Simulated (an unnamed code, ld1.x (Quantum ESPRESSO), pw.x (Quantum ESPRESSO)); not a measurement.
From atom to crystal: RRKJ potential for boron

```
Element                 : B
Generator               : ld1.x (Quantum ESPRESSO) 7.5
Type                    : norm-conserving RRKJ (Kleinman–Bylander form)
Functional              : PBE
Relativity              : scalar-relativistic
Frozen core             : [He]
Valence charge          : 3
Reference configuration : 2s2 2p1
Partial waves           : 2s (bound): rc 1.20 bohr; 2p (bound): rc 1.90 bohr; 3d channel at 0.1 Ry: rc 1.90 bohr
Local potential         : the d channel
Core correction         : a·sin(br)/r model core inside 1.20 bohr
rho0                    : 0.02
```

Crystal test: diamond B in pw.x 7.5, no spin, 11³ k-points, Fermi–Dirac smearing 0.01 Ry, cutoffs 75/300 Ry. The reference is all-electron LAPW (unnamed code) with the same functional, mesh and smearing; V0 and B0 come from Birch–Murnaghan fits to the pressures at five volumes. Errors are pseudo minus all-electron; Δ is the rms difference of the E(V) curves that follow from these fits, minima aligned, over ±6 % about the mean V0. Mesh and smearing are coarse, so the numbers serve the comparison and aren't converged zero-temperature values; the lattice is a test structure that the element need not adopt.

```tsv
V (Å³/atom)	P all-electron (GPa)	P pseudo (GPa)
7.899	10.02	6.98
8.107	4.78	2.02
8.315	0.11	-2.41
8.523	-4.05	-6.36
8.731	-7.77	-9.89
```

All-electron: a0 = 4.053 Å (V0 = 8.32 Å³/atom), B0 = 175.9 GPa.

Pseudopotential: mean pressure error (GPa): -2.55; a0 (Å): 4.033; a0 error (%): -0.49; B0 error (%): -0.1; Δ (meV/atom): 4.7. The largest radius (1.90 bohr) exceeds half the bond length (1.66 bohr), so the spheres overlap, which is one possible source of error among others.

Question: At the middle volume, how do free energy and pressure move when the wave cutoff is lowered (ecutrho kept at four times it)?

Answer:

| cutoff (Ry) | shift of F (meV/atom) | shift of P (GPa) |
| --- | --- | --- |
| 34 | +10.7 | -0.10 |
| 45 | +9.3 | +0.09 |
| 60 | +4.4 | -0.08 |

The run at the middle volume (56 k-points, 7 iterations) took about 4.4 s on one core of a shared host (Neoverse-V2, 96 threads, 742 GiB, load 36).
